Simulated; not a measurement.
All numbers below come from DFT PBE, scalar-relativistic, plane waves, PAW. Cutoff 420 eV, Γ-centred meshes of about 0.25 Å⁻¹ or finer for metals and 0.3 Å⁻¹ for insulators (2π included), Gaussian smearing. No spin polarisation. Cell and atoms relax within the symmetry of the start, first on a coarse mesh.

One candidate of a structure search for ZnIn₂O₄ was built on the sites of a database cell of MgIn2Te4 (Cm), with a guessed size:

```
CELL_PARAMETERS angstrom
3.51329 -3.51569 0.00000
3.51329 3.51569 0.00000
-3.50905 0.00000 5.04857
ATOMIC_POSITIONS crystal
Zn 0.99834 0.99834 0.99949
In 0.25037 0.75079 0.50001
In 0.75079 0.25037 0.50001
O 0.84595 0.38486 0.22957
O 0.15512 0.15512 0.77120
O 0.38486 0.84595 0.22957
O 0.61458 0.61458 0.77014
```

Question: Where does the relaxation end?

Answer: It goes from Cm at 17.8 Å³/atom to I-42m at 16.5 Å³/atom. Conventional cell: a = 5.021 Å, c = 9.182 Å. Zn has 4 O at 1.97 Å; In has 4 O at 2.09 Å; O is surrounded by 1 Zn at 1.97 Å and 2 In at 2.09 Å.

```yaml
crystal:
  lattice:
    - [-2.51066, 2.51066, 4.59110]
    - [2.51066, -2.51066, 4.59110]
    - [2.51066, 2.51066, -4.59110]
  atoms:
    - { symbol: Zn, position: [0.50000, 0.50000, 0.00000] }
    - { symbol: In, position: [0.75000, 0.25000, 0.50000] }
    - { symbol: In, position: [0.25000, 0.75000, 0.50000] }
    - { symbol: O, position: [0.85125, 0.85125, 0.43755] }
    - { symbol: O, position: [0.14875, 0.58631, 0.00000] }
    - { symbol: O, position: [0.41369, 0.41369, 0.56245] }
    - { symbol: O, position: [0.58631, 0.14875, 0.00000] }
```

Question: Compare it with the best structure found for ZnIn₂O₄ at this level.

Answer: It lies 156 meV/atom above the lowest cell, which is no proven ground state. That cell is of the spinel type. Space group Fd-3m (No. 227), cubic, a = 9.043 Å. Zn has 4 O at 2.05 Å; In is surrounded by 6 O at 2.21 Å; O is surrounded by 1 Zn at 2.05 Å and 3 In at 2.21 Å. Counting O atoms around In and Zn (those within 1.25 times the shortest such distance or 1.15 times the sum of covalent radii, 1.27 where that leaves under three), the guess's end has Zn 4, In 4 and the lowest cell has Zn 4, In 6. The lowest cell has 13.2 Å³/atom and a gap of 1.19 eV on its mesh, against a gap of 0.86 eV for the guess's end.

Kohn–Sham gaps at this level usually fall short of measured ones. The guess's end is held by its symmetry and can be a saddle point. Some types were kept out of the candidates beforehand, so the set may lack a known form.

The relaxation keeps the tetrahedral framework inherited from the telluride, but this suits the oxide poorly: the spinel-type cell is 156 meV/atom lower and much denser. The main reason is probably cation size. In³⁺ is large enough to hold six oxide ions, whereas the bulkier and more covalently bonding telluride ion favours four-fold coordination. Local charge balance doesn't separate the two structures, since Pauling's bond-strength sum at oxygen is satisfied in both.

The spinel is denser despite its longer bonds, so its advantage lies in packing and additional In–O contacts rather than in stronger individual bonds. Zn–O also lengthens, from 1.97 to 2.05 Å, although Zn stays four-coordinate. This fits the rise from three to four cations around each oxygen, which spreads its bonding over more neighbours.

The energy difference supports a preference for octahedral In between these two cells, but it doesn't show that the spinel would resist decomposition into ZnO and In₂O₃.

Time and hardware: 3 of the runs behind this (PBE cell relaxation; inputs of 7 to 14 atoms) took 47 s to 3.2 min of wall time each, on one thread of Intel Xeon Platinum 8375C (Ice Lake). Launch command: `dft run input.yaml --threads 1 --pin off --max-ram 2560MiB --backend cpu --events-out ev --progress --plain --runs-dir out`. The hosts were shared, so the times are rough. The program was a development build.
